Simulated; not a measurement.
The system is CuO.

```
Cu O
1.0
     2.83633    0.00000    0.00000
    -1.41816    2.45633    0.00000
     0.00000    0.00000    2.76811
Cu O
1 1
Direct
  0.00000 0.00000 0.00000
  0.66667 0.33333 0.50000
```

Measurements of this composition are mostly on another form, of space group No. 15.

Base run:

* Program: an electronic-structure code
* Functional: r2SCAN
* Potentials or basis: built-in PAW
* Cutoff: 500 eV (not typed: the program's choice for these potentials)
* k mesh: 11 × 11 × 10
* Occupations: fermi-dirac, width 0.05 eV
* Spin: no spin polarisation
* Hubbard terms: Cu d U = 5.3 eV

Its results: band gap on the k mesh none (metal or under the smearing width); pressure -4.3 GPa.

**Question.** The run is repeated on the same cell with these changes: functional from r2SCAN to PBEsol; cutoff from 500 eV (not typed: the program's choice for these potentials) to 420 eV (not typed: the program's choice for these potentials). What comes out?

**Answer.** Band gap on the k mesh none (metal or under the smearing width); pressure -5.8 GPa.

Caveats: an odd number of electrons without spin polarisation forces a metal; a magnetic or distorted state may lie lower; the run has no spin polarisation; U without spin polarisation on a metal has little footing; the PAW data sets come from PBE, with cores solved anew for the run's functional, which leaves a small shift of forces and pressure.

Wall time of the runs with 2 atoms in the input: PBEsol+U band structure, 4.5 s; r2SCAN+U band structure, 9.1 s. They ran on 2 threads of Arm Neoverse V1. Launch command: `dft run input.yaml --threads 2 --pin off --max-ram 5632MiB --backend cpu --events-out ev --progress --plain --runs-dir out`. The times give a sense of scale, and aren't a controlled comparison. The hosts were shared, so the times are rough. The program was a development build.
